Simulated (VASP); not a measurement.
Crystal: GaF.

```
Ga F
1.0
     0.00000    2.57696    2.57696
     2.57696    0.00000    2.57696
     2.57696    2.57696    0.00000
Ga F
1 1
Direct
  0.25000 0.25000 0.25000
  0.00000 0.00000 0.00000
```

The cell was built by a generator and needn't be a form met in nature.

| Quantity | Value |
| --- | --- |
| Program | VASP 6.6.1 |
| Task | relaxation of cell and atoms |
| Functional | r2SCAN |
| Potentials or basis | VASP PAW PBE potentials, release 64 (Ga_d, F) |
| Cutoff | 600 eV |
| k mesh | 9 × 9 × 9 |
| Occupations | gaussian, width 0.05 eV |
| Spin | no spin polarisation |

At the start: pressure 12.2 GPa; volume 17.11 Å³/atom.

**Question.** How do energy, volume and symmetry change on relaxing?

**Answer.** Over 20 steps the energy falls by 145.0 meV/atom and the volume is 21.77 Å³/atom (+27.2 %); space group F-43m (No. 216, to 0.05 Å).

The path:
```
step  energy change (eV)  largest force (eV/Å)  pressure (GPa)  volume (Å³)
   1              0.0000                0.0000           12.25        34.23
   2             -0.2759                0.0000            1.98        41.12
   3             -0.2888                0.0000           -0.53        44.25
   4             -0.2901                0.0000           -0.04        43.53
   5             -0.2900                0.0000            0.11        43.33
   6             -0.2900                0.0000            0.14        43.33
   7             -0.2900                0.0000            0.14        43.34
   8             -0.2900                0.0000            0.11        43.34
   9             -0.2900                0.0000            0.12        43.34
  10             -0.2900                0.0000            0.12        43.34
  11             -0.2900                0.0000            0.12        43.34
  12             -0.2900                0.0000            0.12        43.34
  13             -0.2900                0.0000            0.13        43.34
  14             -0.2900                0.0000            0.13        43.34
  15             -0.2900                0.0000            0.13        43.34
  16             -0.2900                0.0000            0.10        43.35
  17             -0.2900                0.0000            0.08        43.36
  18             -0.2900                0.0000            0.08        43.39
  19             -0.2901                0.0000            0.04        43.44
  20             -0.2901                0.0000           -0.04        43.54
```

Final structure:
```yaml
crystal:
  lattice:
    - [0.00000, 2.79214, 2.79214]
    - [2.79214, 0.00000, 2.79214]
    - [2.79214, 2.79214, 0.00000]
  atoms:
    - { symbol: Ga, position: [0.25000, 0.25000, 0.25000] }
    - { symbol: F, position: [0.00000, 0.00000, 0.00000] }
```

Caveat: the volume moved by over 15 % at a fixed basis, so the end points are rough; the PAW data sets were made with another functional, which shifts forces and pressure a little.

Time and hardware: the r2SCAN cell relaxation behind this (2 atoms in its input) took 13 min of wall time on one MPI rank of Intel Xeon Platinum 8488C (Sapphire Rapids). Command: `mpirun -np 1 vasp_std > vasp.out`. The host was shared with other jobs, which can slow a run.
